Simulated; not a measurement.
input.yaml

```yaml
crystal:
  lattice:
    - [2.9581198595, 0.0, 0.0]
    - [0.0, 2.9581198595, 0.0]
    - [0.0, 0.0, 2.9581198595]
  atoms:
    - { symbol: Mg, position: [0.0, 0.0, 0.0] }
hamiltonian:
  xc: lda
  pseudopotentials:
    kind: paw
    paw:
      Mg: "pseudopotentials/Mg.paw"
basis:
  ecutwfc: 420
  fft_grid_basis: typed
kpoints:
  mp_grid: { grid: [17, 17, 17], shift: [0, 0, 0] }
magnetization:
  spin_polarized: false
scf:
  occupations: { method: fermi_dirac, width: 0.1 }
output:
  write_density: true
  write_potential: true
  elf: true
  volumetric_format: npy
```

Terminal output

```
Warning: the record states the generating functional pbe (its physics header spells it `PBE`), which answers neither for hamiltonian.xc's functional nor for the lda family's — results may be inconsistent (PPs are generated against a specific XC)
Engine: dft, x86_64-unknown-linux-gnu
Pseudopotentials: kind: paw
Pseudopotential: Mg, paw, valence charge 10, recommended cutoff 420 eV (normal) 
Functional definition: SPW92
  exchange = slater_x
  correlation = pw_c
Crystal: 1 atoms, lattice volume = 25.885 Å³
Basis set: ecut = 420 eV, 485 PW (Γ)
Bands: 9, of which v1, the nominal top of the filled ones, is band 5 counted from 1 (4 counted from 0)
Symmetry: 48 space group operations
Space group: Pm-3m (ITA 221), of the structure as read, at distance tolerance 3.0e-5 Å
k-points: 165 of 4913
Non-local potential: Mg, projectors of the file, l = 0: 3, l = 1: 2, l = 2: 1
PAW form: soft (Blöchl's): semilocal exchange-correlation on the pseudo side does not see the compensation charge
PAW frozen core: Mg, regenerated for the run's functional, and the local potential with it (the file was generated under x = pbe(κ = 0.804, μ = 0.2195149727645171), c = pbe(β = 0.06672455060314922))
PAW one-centre angular grid: Mg, 110 points (default); XC on 64 Gauss nodes
Initial density: superposition of atomic densities (neutral atoms: chi_scale 0, normalization atom), corrected by the library's trained network
Initial wavefunctions: pseudopotential atomic-orbital guess
Functional: x = slater, c = lda
SCF iter   1: F=—  HF=-1901.224676 eV  |F-HF|=—  |Δ(HF+E_count)|=         —  Δρ=6.00e-3  dr2=4.40e-3  ethr=1.77e-3  ⟨swp⟩=5.9  Hψ=10753  notcnv=0
SCF iter   2: F=—  HF=-1901.221165 eV  |F-HF|=—  |Δ(HF+E_count)|=   3.51e-3  Δρ=2.59e-3  dr2=1.41e-3  ethr=4.40e-5  ⟨swp⟩=2.3  Hψ=3592  notcnv=0
SCF iter   3: F=—  HF=-1901.220684 eV  |F-HF|=—  |Δ(HF+E_count)|=   4.80e-4  Δρ=4.66e-4  dr2=8.28e-5  ethr=1.41e-5  ⟨swp⟩=2.0  Hψ=2144  notcnv=0  defer=1
SCF iter   4: F=—  HF=-1901.220671 eV  |F-HF|=—  |Δ(HF+E_count)|=   1.31e-5  Δρ=4.28e-5  dr2=3.87e-7  ethr=8.28e-7  ⟨swp⟩=1.0  Hψ=1483  notcnv=0  defer=1
iter 5 did not close the SCF: its close was put off for the readings that it lacked (scf_convergence_deferred on its scf_iter line)
SCF iter   5: F=-1901.220671 eV  HF=-1901.220671 eV  |F-HF|=2.21e-8  |Δ(HF+E_count)|=   2.57e-7  Δρ=8.72e-6  dr2=1.64e-8  ethr=3.87e-9  ⟨swp⟩=2.0  Hψ=2322  notcnv=0  defer=1
SCF iter   6: F=-1901.220671 eV  HF=-1901.220671 eV  |F-HF|=4.01e-10  |Δ(HF+E_count)|=   1.35e-8  Δρ=1.14e-6  dr2=2.81e-10  ethr=1.64e-10  ⟨swp⟩=1.0  Hψ=4497  notcnv=0
SCF 1 converged in 6 iterations: F = -1901.220671 eV  dr2 = 2.81e-10
SCF converged after 6 iterations
Free energy (F): -1901.220671 eV
Harris-Foulkes:  -1901.220671 eV  (|F-HF|=4.01e-10)
Internal energy: -1901.204875 eV  (E = F + TS)
E sigma→0 (E₀):  -1901.212773 eV
Entropy (-TS):   -0.015796 eV (-15.796 meV/atom)
Fermi energy:    4.452918 eV
--- Per-component energies (eV) ---
  E_band       = -368.851023
  E_kinetic    = 74.806426
  E_local      = -1691.321486  (includes V_loc(G=0)·N_el)
  E_nonlocal   = 97.109489
  E_hartree    = 608.048582
  E_xc         = -27.817357
  E_vxc        = -36.159033  (∫ρ·V_xc dr)
  E_paw        = -271.605918  (= ΣΔE_a)
  E_vpaw       = -29.382910  (= ΣTr[D̂ρ^β])
  E_aug_tail   = 0.000002  (compensation charges beyond the density's cutoff)
  E_ewald      = -690.575091
  E_core_change = 0.150479  (= ΣΔE_core)
  E_smearing   = -0.015796  (= −TS)
  E_closure    = 0.000000  (closes the sum)
  Σ components = -1901.220671   (vs F -1901.220671, Δ=0.00e0)
--- Band table (eV; the first three rows and the last of 165) ---
  k-point 0: bands = ["-71.0246", "-38.4334", "-38.4334", "-38.4334", "-1.9321", "12.7826", "12.7826", "14.2947", "14.2947"]
  k-point 1: bands = ["-71.0245", "-38.4348", "-38.4333", "-38.4333", "-1.8726", "11.8793", "12.8342", "14.3435", "14.3435"]
  k-point 2: bands = ["-71.0243", "-38.4386", "-38.4330", "-38.4330", "-1.6944", "10.4612", "12.9881", "14.4899", "14.4899"]
  k-point 164: bands = ["-71.0158", "-38.4644", "-38.4643", "-38.4643", "8.5469", "9.0345", "9.0345", "10.5287", "10.5287"]
```

Run time: the run behind this took 0.98 s of wall time on 2 threads (processor not recorded). The program was a development build.
